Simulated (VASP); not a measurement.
# From VASP inputs to the unnamed code: InP (wurtzite)

INCAR

```
ISMEAR = -1
LCHARG = .TRUE.
LELF = .TRUE.
IBRION = -1
LWAVE = .FALSE.
NBANDS = 26
ISIF = 2
EDIFF = 1E-7
GGA = PE
SIGMA = 0.02
PREC = Accurate
NELM = 120
LASPH = .TRUE.
NSW = 0
LREAL = .FALSE.
ENCUT = 520
```

KPOINTS

```
KPOINTS created by Atomic Simulation Environment
0
Gamma
12 12 4
0 0 0
```

KPOINTS_OPT

```
special points
6
Reciprocal
0.0000000000 0.0000000000 0.0000000000 1
0.5000000000 0.0000000000 0.0000000000 1
0.3333333333 0.3333333333 0.0000000000 1
0.0000000000 0.0000000000 0.5000000000 1
0.5000000000 0.0000000000 0.5000000000 1
0.3333333333 0.3333333333 0.5000000000 1
```

POSCAR

```
In P
 1.0000000000000000
     4.1702585902594667    0.0000000000000000    0.0000000000000000
    -2.0851292951297333    3.6115498795149787   -0.0000000000000000
     0.0000000000000000   -0.0000000000000000    6.8448796768973983
 In  P
   2   2
Cartesian
  0.0000000000000000  2.4076999196766522  0.0016946524307333
  2.0851292951297333  1.2038499598383261  3.4241344908794327
  0.0000000000000000  2.4076999196766522  2.5651352264057907
  2.0851292951297333  1.2038499598383261  5.9875750648544912
```

VASP ran with the recommended PBE PAW datasets (36 valence electrons in the cell).

Write an unnamed-code input for this cell and level of theory.



```yaml
crystal:
  lattice:
    - [4.1702585903, 0.0, 0.0]
    - [-2.0851292951, 3.6115498795, 0.0]
    - [0.0, 0.0, 6.8448796769]
  atoms:
    - { symbol: In, position: [0.3333333333, 0.6666666667, 0.0002475796] }
    - { symbol: In, position: [0.6666666667, 0.3333333333, 0.5002475796] }
    - { symbol: P, position: [0.3333333333, 0.6666666667, 0.3747524204] }
    - { symbol: P, position: [0.6666666667, 0.3333333333, 0.8747524204] }
kpoints:
  mp_grid: { grid: [12, 12, 4] }
  band_path:
    path:
      - [0.0, 0.0, 0.0]
      - [0.5, 0.0, 0.0]
      - [0.3333333333, 0.3333333333, 0.0]
      - [0.0, 0.0, 0.5]
      - [0.5, 0.0, 0.5]
      - [0.3333333333, 0.3333333333, 0.5]
    npoints: 1
hamiltonian:
  xc: pbe
scf:
  occupations: { method: fermi_dirac, width: 0.02 }
  n_extra_bands: 5
output:
  forces: true
  stress: true
  eigenvalues: true
  write_density: true
  write_potential: true
  elf: true
  volumetric_format: npy
```

Other inputs would serve too.

```csv
,VASP,unnamed code
gap between bands v and c,0.64 eV,0.65 eV
least direct gap,0.64 eV,0.65 eV
pressure,1.6 GPa,1.6 GPa
```

Datasets and cutoffs are each program's own. VASP's cell holds 36 valence electrons and the unnamed code's 36. The unnamed code's stress includes a Pulay correction; VASP's doesn't.

The PBE single point behind this (4 atoms in its input) took 2.5 min of wall time on one MPI rank of Intel Xeon Platinum 8488C. Command: `mpirun -np 1 vasp_std`. The host was shared with other jobs, which can slow a run.
